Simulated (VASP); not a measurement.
Here is a VASP 6.6.1 calculation.

INCAR

```
PREC = Accurate
ENCUT = 600
EDIFF = 1E-6
ISMEAR = 0
SIGMA = 0.1
LREAL = False
LASPH = True
NELM = 100
ALGO = Normal
ISIF = 3
LWAVE = False
LCHARG = False
GGA = PE
IBRION = 2
NSW = 90
EDIFFG = -0.04
```

KPOINTS

```
regular mesh
0
Gamma
  6 6 4
```

File POSCAR:

```
AlP3
1.0
    4.6074996682      0.0000000000      0.0000000000
   -2.3037498341      3.9902117606      0.0000000000
    0.0000000000      0.0000000000      7.2172030015
Al P
2 6
Direct
    0.0000000000      0.0000000000      0.0000000000
    0.0000000000      0.0000000000      0.5000000000
    0.3818735990      0.0000000000      0.2500000000
    0.3818735990      0.3818735990      0.7500000000
    0.0000000000      0.3818735990      0.2500000000
    0.6181264010      0.0000000000      0.7500000000
    0.6181264010      0.6181264010      0.2500000000
    0.0000000000      0.6181264010      0.7500000000
```

Potentials or basis: VASP PAW PBE potentials, release 64 (Al, P).

Run with:

```console
$ cat potpaw_PBE.64/Al/POTCAR potpaw_PBE.64/P/POTCAR > POTCAR
$ mpirun -np 1 vasp_std > vasp.out
```

Question: Estimate the relaxed volume.

Answer: 16.75 Å³/atom.

Question: Estimate the band gap on the k mesh.

Answer: None (metal or under the smearing width).

Step by step:
```csv
step,energy change (eV),largest force (eV/Å),pressure (GPa),volume (Å³)
1,0.0000,0.1076,1.11,132.69
2,-0.0274,0.0347,-0.53,134.90
3,-0.0275,0.0386,-0.45,134.78
4,-0.0292,0.0030,0.05,134.01
```

Time and hardware: the PBE cell relaxation behind this (8 atoms in its input) took 2 min on one MPI rank of Intel Xeon Platinum 8488C (Sapphire Rapids). The host was shared with other jobs, which can slow a run.
